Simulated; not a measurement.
Write a Python script for the program, Python API that makes a comparison of enthalpies under pressure of two structures of Na3Ga. Level of theory (first run): LDA, PAW, cutoff 653 eV, 5×5×5 k-points, Fermi-Dirac smearing of 0.1 eV.

`transition.py`
```python
'''Pressure at which two phases of Na3Ga cross.'''

import warnings

import dft as az
import numpy as np


def reo3(a_site, b_site, a):
    return (
        az.Lattice.cubic(a)
        .space_group(221)
        .atom(a_site, [0, 0, 0])
        .atom(b_site, [0.5, 0, 0])
    )


def fe3al(a_site, b_site, a):
    return (
        az.Lattice.fcc(a)
        .space_group(225)
        .atom(a_site, [0, 0, 0])
        .atom(b_site, [0.5, 0.5, 0.5])
        .atom(b_site, [0.25, 0.25, 0.25])
        .primitive()
    )


def ground_state(name, crystal, pressure=0.0):
    calc = (
        crystal.calculation()
        .functional(az.Functional.LDA)
        .basis(24 * az.Ha)
        .accuracy('low')
        .initial_density(normalization='atom')
        .scf(max_iterations=100)
        .kpoints(spacing=0.26)
        .occupations('fermi_dirac', width=0.1)
    )
    calc = calc.relax(force_tolerance=0.02, cell=True, pressure=pressure)
    return calc.run(threads=1)


def volume_per_atom(outcome):
    return abs(np.linalg.det(outcome.lattice.cell_ang)) / len(outcome.lattice.sites)

warnings.simplefilter('ignore', az.DeckWarning)

phases = {}
phases['ReO3'] = reo3('Ga', 'Na', 5.26)
phases['Fe3Al'] = fe3al('Ga', 'Na', 7.65)

# H = E + PV, with 1 eV per cubic angstrom equal to 160.2 GPa
pressures = [0, 10, 20, 30]
enthalpy, volume = {name: [] for name in phases}, {name: [] for name in phases}
for p in pressures:
    for name, crystal in phases.items():
        o = ground_state(name, crystal, pressure=p)
        volume[name].append(volume_per_atom(o))
        enthalpy[name].append(o.report['energy_sigma0_ev'] / len(o.lattice.sites) + p * volume[name][-1] / 160.21766)
gap = np.array(enthalpy['Fe3Al']) - np.array(enthalpy['ReO3'])
rows = [(p, va, vb, 1000 * d) for p, va, vb, d in zip(pressures, volume['ReO3'], volume['Fe3Al'], gap)]
print('| P (GPa) | V ReO3 (A^3/atom) | V Fe3Al (A^3/atom) | H(Fe3Al) - H(ReO3) (meV/atom) |')
print('| --- | --- | --- | --- |')
for row in rows:
    print(f'| {row[0]:d} | {row[1]:.3f} | {row[2]:.3f} | {row[3]:+.1f} |')
crossings = [p0 - g0 * (p1 - p0) / (g1 - g0) for p0, p1, g0, g1 in zip(pressures, pressures[1:], gap, gap[1:]) if g0 * g1 < 0]
print('crossing near', [round(float(p), 1) for p in crossings], 'GPa') if crossings else print('no crossing in this range')
```

```console
$ python transition.py
| P (GPa) | V ReO3 (A^3/atom) | V Fe3Al (A^3/atom) | H(Fe3Al) - H(ReO3) (meV/atom) |
| --- | --- | --- | --- |
| 0 | 45.762 | 24.786 | -278.3 |
| 10 | 28.740 | 18.287 | -1131.8 |
| 20 | 23.945 | 15.842 | -1699.6 |
| 30 | 21.252 | 14.373 | -2162.9 |
no crossing in this range
```

What to keep in mind:
- The settings weren't tested for convergence.
- At a fixed pressure a relaxation lowers the enthalpy F + PV, while F alone can rise.
- For the metals among these phases the mesh is modest: differences between phases can be off by up to 40 meV an atom.
- Only these two structures are compared, at zero temperature and with their symmetry kept; either may be hypothetical, and another phase may be lower than both. Differences under about 40 meV an atom lie within the error of mesh and functional.
- The cells are prototypes set up for this calculation and needn't exist.
- The whole script took 2.5 min on 1 thread of Arm Neoverse V2, on a shared host, peak memory 0.5 GiB.

(Lines on the test bed's own set-up are left out of the output.)
